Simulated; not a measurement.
What DFT gives for RbAl

```
Rb Al
1.0
     4.51455    0.00000    0.00000
     2.28539    3.92206    0.00000
     0.00000    0.00000   23.29510
Rb Al
4 4
Direct
  0.95751 0.14284 0.04399
  0.48760 0.30164 0.18673
  0.74561 0.65147 0.33988
  0.01455 0.09928 0.50702
  0.74721 0.77569 0.11626
  0.00113 0.02022 0.26771
  0.36936 0.57356 0.44349
  0.57965 0.74726 0.58515
```

Single point with PBE, no spin polarisation. Cutoff 420 eV, PAW datasets, 5×5×1 Γ-centred k mesh, fermi-dirac filling (width 0.1 eV).

Q: Which atom feels the largest force, and which way?

A: The largest is on Rb2: 2.26 eV/Å, components (-0.93, 2.04, 0.27). It makes 141° with the line to a nearest neighbour, Al5 at 2.64 Å, pointing away from it.

Q: What happens at the Fermi level?

A: It is a metal, with about 8.2 states/eV a cell as the mean within 0.25 eV of the Fermi level, mostly Al p (80 %).

Q: What is the formation energy?

A: 1.49 eV an atom against the elements' usual phases (free molecules for gases, crystals otherwise, with no correction for O₂ or N₂), so at this geometry it isn't bound against them. Relaxing would lower it.

Origin: a slab in vacuum, so it need not be a known compound. Caveats: the exchange-correlation potential is rough where the density is thin; the k mesh is coarse if the cell is a metal; atoms or cell far from equilibrium; stress is the mean over slab and vacuum.

Cost: the run behind this (8 atoms in its input) needed 25 s of wall time on 2 threads (processor not recorded). The program was a development build.
